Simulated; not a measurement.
An ordered 4-atom cell of SrHfN₂ on the wurtzite lattice (P3m1), relaxed with r2SCAN: 6 runs in a PAW code, each a calculation of independent-particle optics. Space group P3m1 (No. 156), trigonal; conventional cell a = 3.683 Å, c = 6.212 Å, 18.24 Å³ an atom. Sr has 4 N at 2.37–2.74 Å; Hf has 4 N at 1.91–2.19 Å; N has 3 Hf at 2.19 Å and 1 Sr at 2.74 Å; N has 1 Hf at 1.91 Å and 3 Sr at 2.37 Å. These are computed values for a spin-unpolarised cell that may be hypothetical; none is a measurement.

```
CELL_PARAMETERS angstrom
3.68264 0.00000 0.00000
-1.84132 3.18926 0.00000
0.00000 0.00000 6.21177
ATOMIC_POSITIONS crystal
Sr 0.33333 0.66667 0.98783
Hf 0.66667 0.33333 0.51303
N 0.33333 0.66667 0.42932
N 0.66667 0.33333 0.81982
```

On meshes this coarse, single peaks can be features of the mesh. No local fields, no excitons; the zone sum runs over the cells of the mesh, and ε∞ includes the bands left out of the spectrum. Up to four peaks are listed, those above 15 % of the tallest and inside the complete range; the four can differ from row to row. Rows marked drawn have settings drawn at random (some not listed).

```
functional  k mesh  broadening (eV)    scissors (eV)  range (eV)  settings  direct gap on the mesh before scissors (eV)  ε∞ xx  ε∞ yy  ε∞ zz  complete up to (eV)  tallest peaks of mean ε₂ (eV)
       PBE   6×6×4              0.1             0.00        0–13    chosen                                         2.11   6.25   6.25   7.14                 13.0            3.60 5.35 5.90 6.55
    r2SCAN   6×6×4              0.1             0.00        0–13    chosen                                         2.43   5.63   5.63   6.44                 13.0            3.90 5.75 6.30 7.05
       PBE   6×6×4              0.1  1.00 (to HSE06)        0–13    chosen                                         2.11   5.47   5.47   6.21                 13.0            4.60 6.35 6.90 7.55
       LDA   6×6×4             0.15             1.50        0–30     drawn                                         2.02   5.34   5.34   6.02                 30.0           5.15 6.75 9.90 11.00
```

Task: Estimate from these rows what the further settings give.

| functional | k mesh | broadening (eV) | scissors (eV) | range (eV) | settings |
| --- | --- | --- | --- | --- | --- |
| PBE | 6×6×2 | 0.25 | 0.00 | 0–10 | drawn |
| PBE | 6×6×2 | 0.03 | 0.30 | 2–10 | drawn |

Result:
```
functional  k mesh  broadening (eV)  scissors (eV)  range (eV)  settings  direct gap on the mesh before scissors (eV)  ε∞ xx  ε∞ yy  ε∞ zz  complete up to (eV)  tallest peaks of mean ε₂ (eV)
       PBE   6×6×2             0.25           0.00        0–10     drawn                                         2.11   6.26   6.26   7.16                 10.0            3.70 5.30 5.90 6.40
       PBE   6×6×2             0.03           0.30        2–10     drawn                                         2.11   5.99   5.99   6.84                 10.0            4.00 5.60 6.20 6.80
```

The fundamental gap is indirect (1.57 eV with PBE on 6×6×4); the table holds the direct one.

Spin-orbit coupling is left out.

Run times: 6 timed runs behind this (inputs of 4 atoms) took 26 s to 1.9 min of wall time each (median 54 s), on 4 threads of Arm Neoverse V2. Launch command: `dft run input.yaml --threads 4 --pin off --max-ram 3686MiB --backend cpu --events-out ev --progress --plain --runs-dir out`. The hosts were shared, and the program was a development build.
